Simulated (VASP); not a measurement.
Runs of VASP 6.6.1 on GaF. It takes space group F-43m (No. 216, cubic). The conventional cell has a = 5.154 Å, b = 5.154 Å, c = 5.154 Å, α = 90.00°, β = 90.00°, γ = 90.00°. Around Ga (site symmetry -43m) lie 4 F at 2.23 Å. F (site symmetry -43m) is surrounded by 4 Ga at 2.23 Å. The cell was built by a generator and needn't be a form met in nature.

| task | level | cell | k mesh | cutoff (eV) | grid for exact exchange (PRECFOCK) | exchange at q = 0 | share of exact exchange | mesh quality | gap on the mesh (eV) | pressure (GPa) | relaxed volume (Å³/atom) |
| --- | --- | --- | --- | --- | --- | --- | --- | --- | --- | --- | --- |
| relaxation of cell and atoms | vdW-DF-cx | relaxed | 9 × 9 × 9 | 600 | - | - | - | not flagged | (b) | 0.1 | (a) |
| relaxation of cell and atoms | optB88-vdW | relaxed | 9 × 9 × 9 | 600 | - | - | - | not flagged | 2.36 | 0.0 | 22.23 |
| band structure | r2SCAN-EpsX | as given | 5 × 5 × 5 | 520 | Fast | truncated | 0.112 | coarse | - | 12.8 | - |
| relaxation of cell and atoms | optPBE-vdW | relaxed | 9 × 9 × 9 | 600 | - | - | - | not flagged | 2.49 | 0.0 | 22.98 |
| relaxation of cell and atoms | vdW-DF2 | relaxed | 9 × 9 × 9 | 600 | - | - | - | not flagged | 2.66 | 0.0 | 23.81 |
| relaxation of cell and atoms | optB86b-vdW | relaxed | 9 × 9 × 9 | 600 | - | - | - | not flagged | 2.27 | 0.0 | 22.05 |
| relaxation of cell and atoms | vdW-DF | relaxed | 9 × 9 × 9 | 600 | - | - | - | not flagged | 2.72 | 0.0 | 24.04 |
| relaxation of cell and atoms | rev-vdW-DF2 | relaxed | 9 × 9 × 9 | 600 | - | - | - | not flagged | 2.30 | 0.1 | 22.18 |
| relaxation of cell and atoms | BEEF-vdW | relaxed | 9 × 9 × 9 | 600 | - | - | - | not flagged | 2.82 | 0.1 | 24.14 |

Alike in all rows: potentials or basis VASP PAW PBE potentials, release 64 (Ga_d, F); no spin polarisation; smearing fermi-dirac 0.05 eV.

Task: Estimate the missing entries.

Result: (a) 21.76; (b) 2.21.

Caveats: some runs use coarse meshes; the PAW data sets were made with another functional, which shifts forces and pressure a little; the volume moved by over 15 % at a fixed basis, so the end points are rough (some runs); an odd mesh through Γ misses points on the zone boundary, where band edges often lie (some runs).

A k mesh can miss the band edges, and the runs leave out spin-orbit coupling on Ga.

Cost: 9 timed runs behind this (inputs of 2 atoms) took 4.1 to 24 min of wall time each (median 7.9 min), on one MPI rank of Intel Xeon Platinum 8259CL (Skylake/Cascade Lake) or Intel Xeon Platinum 8488C (Sapphire Rapids). Of these: vdW-DF2 cell relaxation, 4.1 min; optB86b-vdW cell relaxation, 4.7 min; BEEF-vdW cell relaxation, 5 min; rev-vdW-DF2 cell relaxation, 9.1 min; vdW-DF cell relaxation, 10 min; r2SCAN-EpsX band structure, 24 min. Launch command: `mpirun -np 1 vasp_std > vasp.out`. Each time covers all that its run computed. The hosts were shared, so the times are rough.
